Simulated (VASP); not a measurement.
Set up this calculation in VASP 6.6.1, as the native input.

| Quantity | Value |
| --- | --- |
| Task | Wannier functions by SCDM |
| Functional | PBE |
| Potentials or basis | VASP PAW PBE potentials, release 64 (Pt, Te) |
| Cutoff | 520 eV |
| k mesh | 4 × 4 × 4 |
| Occupations | gaussian, width 0.02 eV |
| Spin | no spin polarisation |
| Further INCAR settings | ALGO = Normal; EDIFF = 1e-07; ISYM = -1 |

The system is TePt.

```xyz
2
Lattice="3.9549 0.0000 0.0000 -1.9774 3.4250 0.0000 0.0000 0.0000 3.8598" Properties=species:S:1:pos:R:3 pbc="T T T"
Pt    0.0000    0.0000    0.0000
Te    1.9774    1.1417    1.9299
```

Measurements of this composition are mostly on another form, of space group No. 166.

These files were run (other wordings do the same):

POSCAR

```
TePt
1.0
    3.9548758500      0.0000000000      0.0000000000
   -1.9774379300      3.4250229600      0.0000000000
    0.0000000000      0.0000000000      3.8597628900
Pt Te
1 1
Direct
    0.0000000000      0.0000000000      0.0000000000
    0.6666666667      0.3333333333      0.5000000000
```

INCAR.step1

```
  PREC = Accurate
  ENCUT = 520
  EDIFF = 1E-7
  ISMEAR = 0
  SIGMA = 0.02
  LREAL = F
  LASPH = T
  NELM = 60
  ALGO = Normal
  ISIF = 2
  LWAVE = T
  LCHARG = T
  GGA = PE
```

INCAR.step2

```
  PREC = Accurate
  ENCUT = 520
  EDIFF = 1E-7
  ISMEAR = 0
  SIGMA = 0.02
  LREAL = F
  LASPH = T
  NELM = 60
  ALGO = Normal
  ISIF = 2
  LWAVE = F
  LCHARG = F
  GGA = PE
  ISTART = 1
  ICHARG = 11
  ISYM = -1
  NUM_WANN = 8
  LSCDM = T
```

KPOINTS

```
regular mesh
0
Gamma
  4 4 4
```

KPOINTS_OPT

```
path GMKGALHA,LM,KH
12
line-mode
reciprocal
 0.0000000000  0.0000000000  0.0000000000  G
 0.5000000000  0.0000000000  0.0000000000  M

 0.5000000000  0.0000000000  0.0000000000  M
 0.3333333333  0.3333333333  0.0000000000  K

 0.3333333333  0.3333333333  0.0000000000  K
 0.0000000000  0.0000000000  0.0000000000  G

 0.0000000000  0.0000000000  0.0000000000  G
 0.0000000000  0.0000000000  0.5000000000  A

 0.0000000000  0.0000000000  0.5000000000  A
 0.5000000000  0.0000000000  0.5000000000  L

 0.5000000000  0.0000000000  0.5000000000  L
 0.3333333333  0.3333333333  0.5000000000  H

 0.3333333333  0.3333333333  0.5000000000  H
 0.0000000000  0.0000000000  0.5000000000  A

 0.5000000000  0.0000000000  0.5000000000  L
 0.5000000000  0.0000000000  0.0000000000  M

 0.3333333333  0.3333333333  0.0000000000  K
 0.3333333333  0.3333333333  0.5000000000  H
```

KPOINTS_WAN

```
path GMKGALHA,LM,KH
12
line-mode
reciprocal
 0.0000000000  0.0000000000  0.0000000000  G
 0.5000000000  0.0000000000  0.0000000000  M

 0.5000000000  0.0000000000  0.0000000000  M
 0.3333333333  0.3333333333  0.0000000000  K

 0.3333333333  0.3333333333  0.0000000000  K
 0.0000000000  0.0000000000  0.0000000000  G

 0.0000000000  0.0000000000  0.0000000000  G
 0.0000000000  0.0000000000  0.5000000000  A

 0.0000000000  0.0000000000  0.5000000000  A
 0.5000000000  0.0000000000  0.5000000000  L

 0.5000000000  0.0000000000  0.5000000000  L
 0.3333333333  0.3333333333  0.5000000000  H

 0.3333333333  0.3333333333  0.5000000000  H
 0.0000000000  0.0000000000  0.5000000000  A

 0.5000000000  0.0000000000  0.5000000000  L
 0.5000000000  0.0000000000  0.0000000000  M

 0.3333333333  0.3333333333  0.0000000000  K
 0.3333333333  0.3333333333  0.5000000000  H
```

Potentials or basis: VASP PAW PBE potentials, release 64 (Pt, Te).

Command:

```bash
$ cat potpaw_PBE.64/Pt/POTCAR potpaw_PBE.64/Te/POTCAR > POTCAR
$ cp INCAR.step1 INCAR
$ mpirun -np 1 vasp_std > vasp.out
$ cp INCAR.step2 INCAR
$ mpirun -np 1 vasp_std > vasp.out
```

It gave:

* Band gap along the path: none (metal or under the smearing width)

Caveat: the k mesh is coarse (spacing up to 0.46 Å⁻¹), so the values aren't converged; spin-orbit coupling is left out, which moves the levels of the heavy elements.

It took 53 s on 1 thread of Intel(R) Xeon(R) Platinum 8488C (Sapphire Rapids) (shared host), peak memory 0.21 GiB.
